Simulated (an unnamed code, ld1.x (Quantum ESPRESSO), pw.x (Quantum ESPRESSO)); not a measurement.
## Equation-of-state test of one TM potential (Re)

ld1.x (Quantum ESPRESSO) 7.5 input, shortened:

```
&input
   title='Re', zed=75., rel=1, dft='PBE', iswitch=3,
   config='[Xe] 4f14 5d5 6s2 6p0'
 /
 &inputp
   pseudotype=2, tm=.true., lloc=1,
   nlcc=.true., new_core_ps=.true., rcore=1.65
 /
3
6S  1  0   2.00   0.00  2.15  2.15  0.0
5D  3  2   5.00   0.00  2.10  2.10  0.0
6P  2  1   0.00   0.00  2.28  2.28  0.0
 &test
   configts(1)='5d5 6s2 6p0'
 /
```

Atomic tests: cutoffs needed: 35 Ry and 40 Ry (the cutoffs (Ry, on a coarse ladder) from which the occupation-weighted sum of valence levels, in a spherical-Bessel basis at the reference potential, stays within 10 and 1 mRy of its value at 400 Ry); ghost test: ghost state, extra bound levels that the all-electron valence spectrum of the same l lacks: s at -101.9 eV; a true bound ghost makes a file unfit for plane-wave use (spherical-Bessel basis up to 400 Ry, 20 bohr box); largest excitation error: -250 meV (all-electron minus pseudo) for 5d4 6s0 6p0, out of 7 test configurations.

Crystal test: diamond Re in pw.x 7.5, no spin, 8³ k-points, Fermi–Dirac smearing 0.01 Ry, cutoffs 50/200 Ry. The reference is all-electron LAPW (unnamed code) with the same functional, mesh and smearing; V0 and B0 come from Birch–Murnaghan fits to the pressures at five volumes. Errors are pseudo minus all-electron; Δ is the rms difference of the E(V) curves that follow from these fits, minima aligned, over ±6 % about the mean V0. Mesh and smearing are coarse, so the numbers serve the comparison and aren't converged zero-temperature values; the lattice is a test structure that the element need not adopt.

All-electron: a0 = 5.652 Å (V0 = 22.57 Å³/atom), B0 = 176.6 GPa.

How far does the potential miss the all-electron equation of state?

mean pressure error (GPa): +45.87. The pressure does not cross zero within the volumes sampled, so no fit is given. This is a poor potential for the solid. Note: ghost state, extra bound levels that the all-electron valence spectrum of the same l lacks: s at -101.9 eV. A true bound ghost makes a file unfit for plane-wave use. The logarithmic derivative shows an extra or strongly shifted pseudo pole above the reference energy (p near 1.20 Ry).

| V (Å³/atom) | P all-electron (GPa) | P pseudo (GPa) |
| --- | --- | --- |
| 21.456 | 9.93 | 57.88 |
| 22.020 | 4.57 | 51.58 |
| 22.585 | -0.13 | 45.83 |
| 23.150 | -4.26 | 40.55 |
| 23.714 | -7.88 | 35.76 |

At the middle volume, how do free energy and pressure move when the wave cutoff is lowered (ecutrho kept at four times it)?

```csv
cutoff (Ry),shift of F (meV/atom),shift of P (GPa)
22,+996.5,-10.26
30,+435.3,-2.29
40,+69.7,+2.23
```

The run at the middle volume (29 k-points, 10 iterations) took about 11 s on one core of a shared host (Neoverse-V2, 32 threads, 247 GiB, load 20).
